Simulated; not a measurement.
# LuAsO4 (zircon): other levels of theory at one geometry

Task: rerun one cell of LuAsO4 (zircon) with changes to the functional and spin–orbit coupling, and weigh what each level gives against its time.

Method: DFT at several levels, plane waves, PAW.

1 further run of the same task is left out (it didn't finish).

## (1) The structure to begin with

It takes space group I4_1/amd (No. 141, tetragonal). Conventional cell: a = 7.050 Å, b = 7.050 Å, c = 6.290 Å, α = 90.00°, β = 90.00°, γ = 90.00°. As (site symmetry -4m2) has 4 O at 1.71 Å as nearest neighbours. Lu (site symmetry -4m2) has 8 O at 2.28 to 2.39 Å as nearest neighbours. O (site symmetry m) is surrounded by 1 As at 1.71 Å and 2 Lu at 2.28 to 2.39 Å.

Coordinates:

```cif
data_structure
_symmetry_space_group_name_H-M 'P 1'
_symmetry_Int_Tables_number 1
_cell_length_a 5.8939
_cell_length_b 5.8939
_cell_length_c 5.8939
_cell_angle_alpha 106.541
_cell_angle_beta 106.541
_cell_angle_gamma 115.505
_cell_volume 156.29
loop_
_atom_site_label
_atom_site_type_symbol
_atom_site_fract_x
_atom_site_fract_y
_atom_site_fract_z
_atom_site_occupancy
As1 As 0.50000 0.50000 0.00000 1
As2 As 0.25000 0.75000 0.50000 1
Lu1 Lu 0.75000 0.25000 0.50000 1
Lu2 Lu 0.00000 0.00000 0.00000 1
O1 O 0.13848 0.32070 0.81778 1
O2 O 0.61152 0.92930 0.68222 1
O3 O 0.24708 0.92930 0.31778 1
O4 O 0.50292 0.32070 0.18222 1
O5 O 0.67930 0.86152 0.18222 1
O6 O 0.07070 0.75292 0.68222 1
O7 O 0.07070 0.38848 0.31778 1
O8 O 0.67930 0.49708 0.81778 1
```

An earlier run at PBE left this cell at 13.024 Å³/atom and 0.02 GPa (6×6×6 mesh), gap on the mesh 3.67 eV.

Levels to run: PBE+SOC; r²SCAN; PBEsol; LDA. Hardware: 4 threads of Intel Xeon Gold 6455B (Sapphire Rapids), shared host.

## (2) PBE+SOC

input.yaml reads:

```yaml
crystal:
  lattice:
    - [-3.5247606366, 3.5247606366, 3.1448378908]
    - [3.5247606366, -3.5247606366, 3.1448378908]
    - [3.5247606366, 3.5247606366, -3.1448378908]
  atoms:
    - { symbol: As, position: [0.5, 0.5, 0.0] }
    - { symbol: As, position: [0.25, 0.75, 0.5] }
    - { symbol: Lu, position: [0.75, 0.25, 0.5] }
    - { symbol: Lu, position: [0.0, 0.0, 0.0] }
    - { symbol: O, position: [0.1384754581, 0.3206963743, 0.8177790838] }
    - { symbol: O, position: [0.6115245419, 0.9293036257, 0.6822209162] }
    - { symbol: O, position: [0.2470827095, 0.9293036257, 0.3177790838] }
    - { symbol: O, position: [0.5029172905, 0.3206963743, 0.1822209162] }
    - { symbol: O, position: [0.6793036257, 0.8615245419, 0.1822209162] }
    - { symbol: O, position: [0.0706963743, 0.7529172905, 0.6822209162] }
    - { symbol: O, position: [0.0706963743, 0.3884754581, 0.3177790838] }
    - { symbol: O, position: [0.6793036257, 0.4970827095, 0.8177790838] }
basis:
  ecutwfc: 420
  ecutrho_ratio: 4
kpoints:
  mp_grid: { grid: [6, 6, 6] }
hamiltonian:
  xc: pbe
scf:
  occupations: { method: gaussian, width: 0.05 }
output:
  forces: true
  stress: true
  eigenvalues: true
  populations: true
  hubbard: { sites: [{ species: Lu, l: f }] }
  dos: { projected: true, de: 0.02 }
  write_density: true
  write_potential: true
  elf: true
  volumetric_format: npy
magnetization:
  noncollinear: true
  spin_orbit: true
```

On the command line:

```sh
dft run input.yaml --threads 4 --pin off --max-ram 8192MiB --backend cpu --events-out ev --progress --plain --runs-dir out
```

After this run come: r²SCAN; PBEsol; LDA.

**Question.** What will these runs give? Wanted: for each run, pressure.

**Answer**, as computed:

| level | mesh | gap on the mesh (eV) | pressure (GPa) | time |
| --- | --- | --- | --- | --- |
| PBE | 6×6×6 | 3.67 | 0.0 | 22 s* |
| LDA | 6×6×6 | 3.49 | -10.4 | 5.6 s |
| PBEsol | 6×6×6 | 3.57 | -5.3 | 5.4 s |
| PBE+SOC | 6×6×6 | 3.67 | -0.1 | 50 s* |
| r²SCAN | 6×6×6 | 4.32 | -6.1 | 12 s |

Times are on 4 threads of Intel Xeon Gold 6455B (Sapphire Rapids), shared host. * Includes bands or densities of states.

The pressure runs from -10.4 GPa (LDA) to 0.0 GPa (PBE); a negative pressure means that level wants a smaller cell, a positive one a larger cell. The gap is widest with r²SCAN (4.32 eV) and narrowest with LDA (3.49 eV). Spin–orbit coupling alone moves the gap by +0.00 eV. Total energies of different levels have different zeros and can't be compared.
